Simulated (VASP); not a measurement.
The system is NdTe.

```
CELL_PARAMETERS angstrom
3.77849 0.00000 0.00000
0.00000 3.77849 0.00000
0.00000 0.00000 3.77849
ATOMIC_POSITIONS crystal
Nd 0.00000 0.00000 0.00000
Te 0.50000 0.50000 0.50000
```

The cell comes from a database or a generator and needn't be the stable form of this composition.

Base run:

```yaml
Program: VASP 6.6.1
Functional: PBE
Potentials_or_basis: VASP PAW PBE potentials, release 64 (Nd, Te)
Cutoff: 520 eV
k_mesh: 5 × 5 × 5
Occupations: gaussian, width 0.05 eV
Spin: collinear spin, ferromagnetic start
Starting_moments: "[3.0, 0.0] μB"
Fixed_moment: 2 μB
Hubbard_terms: Nd f U = 7 eV
```

Its results: pressure 12.3 GPa; net moment 2.00 μB per cell; site moments Nd +1.90; Te -0.02 μB.

Question: The run is repeated on the same cell with these changes: fixed moment from 2 μB to none. What comes out?

Answer: Pressure 13.5 GPa; net moment 3.97 μB per cell; site moments Nd +3.75; Te -0.08 μB.

Caveats: the magnetic or orbital state may not be the lowest; the total moment is fixed, so each spin has its own Fermi level (some runs).

Of two timed runs behind this (PBE+U single point; inputs of 2 atoms), the shorter took 35 s of wall time and the longer 36 s, on one MPI rank of Intel Xeon Platinum 8559C (Emerald Rapids). Launch command: `mpirun -np 1 vasp_std > vasp.out`. The hosts were shared with other jobs.
